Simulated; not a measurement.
# La3In (antiAuCu3): zero-pressure volume and bulk modulus with r²SCAN + D3(BJ)-ATM

An exercise on one series of results from a longer session: the logs are not shown, and one member is left open.

Method: DFT r²SCAN + D3(BJ)-ATM, scalar-relativistic, plane waves, PAW.

## The starting structure

Symmetry: Pm-3m, No. 221, cubic system. The conventional cell has a = 5.085 Å, b = 5.085 Å, c = 5.085 Å, α = 90.00°, β = 90.00°, γ = 90.00°. La (site symmetry 4/mmm) has 8 La at 3.60 Å and 4 In at 3.60 Å as nearest neighbours. Around In (site symmetry m-3m) lie 12 La at 3.60 Å.

Structure file:

```
CELL_PARAMETERS angstrom
5.08540 0.00000 0.00000
0.00000 5.08540 0.00000
0.00000 0.00000 5.08540
ATOMIC_POSITIONS crystal
La 0.00000 0.50000 0.50000
La 0.50000 0.50000 0.00000
La 0.50000 0.00000 0.50000
In 0.00000 0.00000 0.00000
```

At PBE, an earlier run found -0.32 GPa for this cell of 32.879 Å³/atom (6×6×6 mesh), metallic.

The first run:

input.yaml reads:

```yaml
crystal:
  lattice:
    - [5.085402317, 0.0, 0.0]
    - [0.0, 5.085402317, 0.0]
    - [0.0, 0.0, 5.085402317]
  atoms:
    - { symbol: La, position: [0.0, 0.5, 0.5] }
    - { symbol: La, position: [0.5, 0.5, 0.0] }
    - { symbol: La, position: [0.5, 0.0, 0.5] }
    - { symbol: In, position: [0.0, 0.0, 0.0] }
basis:
  ecutwfc: 500
  ecutrho_ratio: 4
kpoints:
  mp_grid: { grid: [6, 6, 6] }
hamiltonian:
  xc: r2scan
  dispersion: d3bjatm
scf:
  occupations: { method: gaussian, width: 0.05 }
output:
  forces: true
  stress: true
  eigenvalues: true
```

Run with:

```sh
$ dft run input.yaml --threads 4 --pin off --max-ram 6144MiB --backend cpu --events-out ev --progress --plain --runs-dir out
```

Steps of the session up to this table: At the given cell; Stepping to 32.652 Å³/atom; Stepping to 32.029 Å³/atom; Volume × 0.98 of the new zero; Volume × 1.02 of the new zero; Volume × 0.96 of the new zero; Volume × 1.04 of the new zero.

One table of the session follows, with a row left open; its other results are not shown here.

It belongs to the step «Energy and pressure against volume». 

| volume (Å³/atom) | energy (meV/atom) | pressure (GPa) |
| --- | --- | --- |
| 30.748 | 6.69 | 1.76 |
| 31.388 | ? | ? |
| 32.029 | 0.00 | -0.01 |
| 32.669 | 1.64 | -0.79 |
| 33.310 | 6.31 | -1.51 |

Estimate the missing values for volume (Å³/atom) = 31.388.

Worked estimate for «energy (meV/atom)». A straight line through the neighbours (30.748, 6.69) and (32.029, 0.00) gives 6.69 + (0.00 − 6.69) × (31.388 − 30.748) / (32.029 − 30.748) = 3.35; a parabola fitted to 3 rows on both sides gives 1.69.

The run gave: energy (meV/atom): 1.61; pressure (GPa): 0.84. In «energy (meV/atom)» the line misses by +1.74 and the parabola by +0.08.

Run times: 8 of the runs behind this (inputs of 4 atoms) took 1.4 to 3.6 s of wall time each (median 3.6 s), on 4 threads of Arm Neoverse V2. Of these: PBE single point, 1.4 s. The hosts were shared, so the times are rough. The program was a development build.
